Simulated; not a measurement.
# O (hcp type): a single-point run

The task is a single-point run on O (hcp type). The structure is shown as the input types it.

Method: DFT, PBEsol, PAW with the program's default frozen-core files, scalar-relativistic.

## Step 1: The structure to begin with

The structure is monoclinic, space group C2/m (No. 12). Conventional cell: a = 4.335 Å, b = 2.503 Å, c = 4.055 Å, α = 90.00°, β = 90.00°, γ = 90.00°. O (site symmetry m) is surrounded by 1 O at 1.44 Å.

Structure file:

```cif
data_structure
_symmetry_space_group_name_H-M 'C2/m'
_symmetry_Int_Tables_number 12
_cell_length_a 4.3353
_cell_length_b 2.5030
_cell_length_c 4.0548
_cell_angle_alpha 90.000
_cell_angle_beta 90.000
_cell_angle_gamma 90.000
_cell_volume 44.00
loop_
_atom_site_label
_atom_site_type_symbol
_atom_site_symmetry_multiplicity
_atom_site_Wyckoff_symbol
_atom_site_fract_x
_atom_site_fract_y
_atom_site_fract_z
_atom_site_occupancy
O1 O 4 i 0.59667 0.00000 0.14500 1
```

## Step 2: The calculation

input.yaml reads:

```yaml
crystal:
  lattice:
    - [2.5029894065, 0.0, 0.0]
    - [-1.2514947032, 2.1676524114, 0.0]
    - [0.0, 0.0, 4.0548428385]
  atoms:
    - { symbol: O, position: [0.1933333333, 0.5966666667, 0.145] }
    - { symbol: O, position: [0.8066666667, 0.4033333333, 0.855] }
kpoints:
  mp_grid: { grid: [14, 14, 8] }
scf:
  occupations: { method: fermi_dirac, width: 0.05 }
  max_iter: 75
hamiltonian:
  xc: pbesol
  pseudopotentials: { kind: paw }
output:
  forces: true
  stress: true
  eigenvalues: true
basis:
  ecutwfc: "120 eV"
```

Started as:

```sh
> dft run input.yaml --threads 1 --pin off --max-ram 2048MiB --backend cpu --events-out ev --progress --plain --runs-dir out
```

What happens when this is run?

The program finished normally, with warnings (cutoff below recommended). It gives a pressure of -45 GPa and a largest force of 16.9 eV/Å, which is large.

In the input, basis.ecutwfc is 120 eV. With so few plane waves the basis is incomplete by a wide margin. The potentials' recommended cutoff is 420 eV.

Run again and compare: delete basis.ecutwfc (the default then holds).

Timing: of two timed runs behind this (inputs of 2 atoms), the shorter needed 2.1 s of wall time and the longer 2.5 s, on one thread of Arm Neoverse V1. The hosts were shared, and the program was a development build.
